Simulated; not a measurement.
## TiTe₃Se: competing structures

The calculation used DFT PBE, scalar-relativistic, plane waves, PAW. Settings: cutoff 420 eV, Γ-centred meshes spaced at most about 0.3 Å⁻¹, and about 0.25 Å⁻¹ or finer for metals (2π included), Gaussian smearing. Spin is collinear in cells that carry moments; the others ran without spin or lost their moments.

The zero of energy is the elements' standard structures at the same level; no fitted shifts are applied.

These are static total energies at zero pressure. The comparison covers the computed candidates alone. No dispersion correction is applied, so the spacing and binding between layers, chains or molecules are poorly described (P4mm), and this can change margins and order among such cells. These runs have no spin–orbit coupling, which can matter for Te. The reference forms of Se and Te are held partly by dispersion forces, which this level lacks. Another magnetic order may lie lower.

Invented guesses were relaxed alike, and ends that match in structure, energy and magnetic state were merged. ΔE counts from the first row. Coordination counts Te or Ti atoms around Se (for each partner element, those within 1.25 times its shortest distance or 1.15 times the sum of covalent radii, where it is the nearest in units of that sum or under 1.3; a plus sign parts groups by distance over the sum of covalent radii; the shortest distance is added where it exceeds 1.18 times the sum of covalent radii). The ends were matched against large subsets of the Crystallography Open Database and the Materials Project, so a missing match doesn't prove that a structure is unreported.

| # | reached from | type and space group | atoms | Å³/atom | coordination | ΔE (meV/atom) | gap on mesh (eV) | moments | in databases |
| --- | --- | --- | --- | --- | --- | --- | --- | --- | --- |
| 1 | random cell | P4mm (No. 99) | 5 | 44.0 | Se 1+1 | 0 | 0.00 | none | no match |
| 2 | random cell | R-3m (No. 166) | 5 | 29.2 | Se 6 from 3.3 Å | 78 | 0.00 | parallel, 0.2 μB | no match |
| 3 | Yb3SnC type (Pm-3m) | antiperovskite, Pm-3m (No. 221) | 5 | 29.3 | Se 12 from 3.7 Å | 153 | 0.00 | none | no match |
| 4 | Ca3SbN type (Pm-3m) | antiperovskite, Pm-3m (No. 221) | 5 | 31.7 | Se 6 | 661 | 0.00 | parallel, 2.0 μB | no match |

The lowest: Space group P4mm (No. 99), tetragonal, a = 4.821 Å, c = 9.455 Å. Ti has 1 Se at 2.29 Å and 4 Te at 2.73 Å; Te on a site of symmetry 2mm has 2 Ti at 2.73 Å; Te on a site of symmetry 4mm is surrounded by 1 Se at 2.45 Å; Se has 1 Ti at 2.29 Å and 1 Te at 2.45 Å. Its energy over the elements is −0.02 eV/atom. The formation energy is too near zero to say whether this cell lies below the elements. An observed structure of this formula, if there is one, may be missing.

```
Ti Te Se
1.0
     4.82121    0.00000    0.00000
     0.00000    4.82121    0.00000
     0.00000    0.00000    9.45470
Ti Te Se
1 3 1
Direct
  0.50000 0.50000 0.41963
  0.50000 0.00000 0.55624
  0.00000 0.50000 0.55624
  0.50000 0.50000 0.91893
  0.50000 0.50000 0.17759
```

The second: Space group R-3m (No. 166), trigonal, a = 6.628 Å, c = 11.530 Å. Ti is surrounded by 6 Te at 2.71 Å; Te has 2 Ti at 2.71 Å, 4 Te at 3.31 Å and 2 Se at 3.31 Å; Se is surrounded by 6 Te at 3.31 Å. Counting Te or Ti atoms around Se, the first has Se 1+1 and the second has Se 6 from 3.3 Å. Cells relaxed within their symmetry can be saddle points.

```
CELL_PARAMETERS angstrom
3.31399 1.91333 3.84326
-3.31399 1.91333 3.84326
0.00000 -3.82666 3.84326
ATOMIC_POSITIONS crystal
Ti 0.00000 0.00000 0.00000
Te 0.00000 0.00000 0.50000
Te 0.50000 0.00000 0.00000
Te 0.00000 0.50000 0.00000
Se 0.50000 0.50000 0.50000
```

Some types were kept out of the candidates beforehand, so the set may lack a known form.
